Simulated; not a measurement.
A crystal relaxed with r2SCAN in a plane-wave code has space group Pmc2_1 (No. 26) and a = 3.022 Å, b = 5.950 Å, c = 5.273 Å.

```
atom  site       x       y       z
  Cd    2a  0.0000  0.3345  0.0030
  Xx    2b  0.5000  0.8538  0.9993
   N    2a  0.0000  0.2940  0.5728
   N    2b  0.5000  0.9011  0.6749
```

r2SCAN gives an indirect gap of 1.535 eV, from Y–Γ (0.82 of the way from Y) to Γ; the least direct gap is 1.536 eV at Γ. Least and direct gap differ so little that the kind isn't settled. With HSE06 the valence top lies at Y–Γ (0.82 of the way from Y) and the conduction bottom at Γ, 2.412 eV higher; the smallest vertical gap, at Γ, is 2.413 eV. Least and direct gap differ so little that the kind isn't settled. Meshes: r2SCAN 8×4×6, HSE06 6×4×4. r2SCAN's ε∞ is 5.2, 5.8 and 5.5 along x, y and z.

Problem. Which element is Xx?
A. Ge
B. Pb
C. Si
D. Sn

Solution. C. Xx is Si: CdSiN2 as one 8-atom ordering (Pmc2_1) on the wurtzite lattice. Cd has 4 N at 2.24–2.28 Å; Si has 4 N at 1.73–1.79 Å; N has 2 Si at 1.79 Å and 2 Cd at 2.24–2.28 Å; N has 2 Si at 1.73 Å and 2 Cd at 2.25 Å.

All values are calculated for a non-magnetic cell, which may be hypothetical.

Spin-orbit coupling is left out.

Where an edge lies off the special points, it is a point of the mesh or the k point where a search put PBE's edge or least direct gap, reused for the other functionals, whose own edges may lie a little apart.

The meshes of the hybrids are coarse, so their gaps aren't converged to the digits shown.

Run times: 7 timed runs behind this (inputs of 8 atoms) took 15 s to 4.7 min of wall time each (median 65 s), on 2 threads of AMD EPYC 7R13 (Zen 3), plus one NVIDIA H100 GPU for 2 of the runs. Of these: PBE band structure, 15 s on 2 threads; HSE06 single point, 1.7 min on one NVIDIA H100 GPU, with 2 threads. The times give a sense of scale, and aren't a controlled comparison. The hosts were shared, so the times are rough. The program was a development build.
